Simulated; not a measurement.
**Two states of CuHgSeF**

```xyz
8
Lattice="4.0534 -0.0103 0.0458 -0.0103 4.0587 0.0567 0.0996 0.1233 8.9562" Properties=species:S:1:pos:R:3 pbc="T T T"
F     0.9613    3.1309    4.5618
F     3.1217    1.1819    4.4328
Hg    0.9976    1.0211    1.4030
Hg    3.0842    3.0482    7.5661
Se    1.0107    1.1210    6.1071
Se    3.1311    3.0978    3.0178
Cu    1.0473    3.1921    8.8513
Cu    3.1077    1.0591    0.1749
```

Method: r2SCAN, with U = 5.66 eV and J = 0.96 eV on Cu d (all-electron-ortho-atomic projectors); PAW, plane waves to 500 eV, 5×5×2 (shifted by 0.5, 0.5, 0 steps) mesh, fermi-dirac occupations (width 0.1302 eV), atoms fixed. The cell carries a charge of -1 e on a uniform background.

State A: no moments (collinear spin). State B: Se5 up, Se6 up (collinear spin).

Question: Which state is lower, and how do they differ?

Answer: State B is lower by 13.5 meV an atom at zero smearing; in free energy at this smearing B lies -7.0 meV an atom from A.

```csv
state,free energy (meV/atom),largest moment in a small sphere (μB),net moment (μB/cell),gap on mesh (eV),pressure (GPa),largest force (eV/Å)
A,7.0,0.00,0.00,metal,n/a,3.09
B,0.0,0.54,2.05,metal,n/a,2.96
```

Origin: a cell with some sites substituted, so it need not be a known compound. Caveats: the k mesh is coarse if the cell is a metal; atoms or cell far from equilibrium; charged cell with a uniform background; an odd electron count with no moments left, so an order that this cell can't hold may lie lower.

Cost: of two timed runs behind this (inputs of 8 atoms), the shorter took 3.2 min of wall time and the longer 7.8 min, on 2 threads of Arm Neoverse V1. Launch command: `dft run input.yaml --threads 2 --pin off --max-ram 5120MiB --backend cpu --events-out ev --progress --plain --runs-dir out`. The hosts were shared, so the times are rough. The program was a development build.
